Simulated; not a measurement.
A crystal relaxed with r2SCAN in a plane-wave code has space group P2_1/m (No. 11) and a = 5.923 Å, b = 3.649 Å, c = 5.984 Å, β = 104.2°.

```json
{"atom": "Xx", "site": "2e", "x": "0.7978", "y": "0.2500", "z": "0.1927"}
{"atom": "O", "site": "2e", "x": "0.0729", "y": "0.2500", "z": "0.3305"}
{"atom": "O", "site": "2e", "x": "0.7818", "y": "0.7500", "z": "0.1310"}
{"atom": "Ge", "site": "2e", "x": "0.2974", "y": "0.2500", "z": "0.1876"}
{"atom": "O", "site": "2e", "x": "0.5930", "y": "0.2500", "z": "0.3347"}
{"atom": "O", "site": "2e", "x": "0.2781", "y": "0.7500", "z": "0.1038"}
```

With r2SCAN the gap is 4.31 eV and direct, at Γ. With HSE06 the gap is 5.51 eV and direct, at Γ. The PBE gap is direct at Γ: 3.61 eV. Meshes: r2SCAN 4×8×4, HSE06 4×4×4, PBE 4×8×4. r2SCAN's ε∞ is 2.9, 3.3 and 3.2 along x, y and z.

Problem. Which element is Xx?
A. Pb
B. Sn
C. Si
D. C

Solution. C. Xx is Si: SiGeO4 on the sites of tetragonal HfO2 (relaxed group P2_1/m) (no longer in that coordination). Si has 5 O at 1.64–1.86 Å; O has 1 Si at 1.64 Å and 1 Ge at 1.75 Å; O has 1 Ge at 1.85 Å and 2 Si at 1.86 Å; Ge has 5 O at 1.75–1.89 Å; O has 1 Si at 1.64 Å and 1 Ge at 1.76 Å; O has 1 Si at 1.72 Å and 2 Ge at 1.89 Å.

No spin polarisation and no zero-point or thermal motion; the cell was built from a prototype and may be hypothetical.

The runs are scalar-relativistic, without spin-orbit coupling.

The meshes of the hybrids are coarse, so their gaps aren't converged to the digits shown.

For a response run the program warns that the ground state's bands aren't all converged, so ε∞ carries an extra error.

Timing: 7 timed runs behind this (inputs of 12 atoms) took 5.3 s to 2.1 min of wall time each (median 50 s), on one NVIDIA H100 GPU, with 2 threads of AMD EPYC 7R13 (Zen 3). Of these: r2SCAN single point, 5.3 s; PBE band structure, 7.8 s; r2SCAN relaxation, 25 s; HSE06 single point, 62 s; PBE relaxation, 2.1 min. The times give a sense of scale, and aren't a controlled comparison. The hosts were shared with other jobs. The program was a development build.
